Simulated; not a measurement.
CrTe:

```
Cr Te
1.0
     3.55919    0.00000    0.00000
     0.00000    3.55919    0.00000
     0.00000    0.00000    3.55919
Cr Te
1 1
Direct
  0.00000 0.00000 0.00000
  0.50000 0.50000 0.50000
```

The cell comes from a database or a generator and needn't be the stable form of this composition.

* Program: an electronic-structure code
* Task: relaxation of cell and atoms
* Functional: LDA
* Potentials or basis: built-in PAW
* Cutoff: 420 eV (not typed: the program's choice for these potentials)
* k mesh: 6 × 6 × 6
* Occupations: fermi-dirac, width 0.05 eV
* Spin: collinear spin, ferromagnetic start
* Starting moments: [3.0, 0.0] μB

At the start: volume 22.54 Å³/atom.

Problem. Where does the relaxation end?

Solution. It ends after 8 steps and the volume is 15.84 Å³/atom (-29.7 %); space group Pm-3m (No. 221, to 0.05 Å); moment 0.44 μB per cell.

Step by step:
| step | energy change (eV) | largest force (eV/Å) | volume (Å³) |
| --- | --- | --- | --- |
| 1 | 0.0000 | 0.0000 | 45.09 |
| 2 | -0.1989 | 0.0000 | 38.70 |
| 3 | -0.2061 | 0.0000 | 37.60 |
| 4 | -0.3148 | 0.0000 | 34.34 |
| 5 | -0.4035 | 0.0000 | 32.05 |
| 6 | -0.4055 | 0.0000 | 31.61 |
| 7 | -0.4056 | 0.0000 | 31.68 |
| 8 | -0.4028 | 0.0000 | 31.68 |

Final structure:
```yaml
crystal:
  lattice:
    - [3.16432, 0.00000, 0.00000]
    - [0.00000, 3.16432, 0.00000]
    - [0.00000, 0.00000, 3.16432]
  atoms:
    - { symbol: Cr, position: [0.00000, 0.00000, 0.00000] }
    - { symbol: Te, position: [0.50000, 0.50000, 0.50000] }
```

Caveat: the volume moved by over 15 %; the plane-wave basis is chosen anew once the cell has moved, so the energies of steps on either side of that aren't comparable; a cell with one magnetic atom can't hold antiferromagnetic order, which such compounds often take; the PAW data sets come from PBE, with cores solved anew for the run's functional, which leaves a small shift of forces and pressure; the starting moments weren't kept.

The LDA cell relaxation behind this (2 atoms in its input) took 11 s of wall time on 2 threads of Arm Neoverse V2, with a peak memory of 0.34 GiB. Launch command: `dft run input.yaml --threads 2 --pin off --max-ram 5632MiB --backend cpu --events-out ev --progress --plain --runs-dir out`. The host was shared, so the time is rough. The program was a development build.
